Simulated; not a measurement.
## Lu, A15: geometry optimisation

Theory: DFT, r2SCAN, plane waves (500 eV) with PAW, scalar-relativistic. (PAW data from PBE, frozen cores regenerated.)

k-point mesh 4×4×4, Fermi-Dirac smearing 0.1 eV, no spin polarisation. Cell and atoms relax.

Starting structure:

```yaml
crystal:
  lattice:
    - [6.1794938392, 0.0, 0.0]
    - [0.0, 6.1794938392, 0.0]
    - [0.0, 0.0, 6.1794938392]
  atoms:
    - { symbol: Lu, position: [0.0, 0.0, 0.0] }
    - { symbol: Lu, position: [0.5, 0.5, 0.5] }
    - { symbol: Lu, position: [0.25, 0.0, 0.5] }
    - { symbol: Lu, position: [0.75, 0.0, 0.5] }
    - { symbol: Lu, position: [0.5, 0.25, 0.0] }
    - { symbol: Lu, position: [0.5, 0.75, 0.0] }
    - { symbol: Lu, position: [0.0, 0.5, 0.25] }
    - { symbol: Lu, position: [0.0, 0.5, 0.75] }
hamiltonian:
  xc: r2scan
  pseudopotentials:
    kind: paw
    paw:
      Lu: "pseudopotentials/Lu.paw"
basis:
  ecutwfc: 500
  fft_grid_basis: typed
kpoints:
  mp_grid: { grid: [4, 4, 4], shift: [0, 0, 0] }
magnetization:
  spin_polarized: false
scf:
  occupations: { method: fermi_dirac, width: 0.1 }
relax:
  max_steps: 60
  f_tol: 0.01
  cell: {}
```

Question: What cell does the relaxation end in?

Answer: Pm-3n with a = 6.255 Å; 30.59 Å³ per atom against 29.50 at the start (3.7 %).

Question: How much energy does the relaxation gain?

Answer: 5.5 meV per atom.

Run time: the r2SCAN relaxation behind this (8 atoms in its input) needed 2 min (wall time) on 2 threads (processor not recorded). The program was a development build.
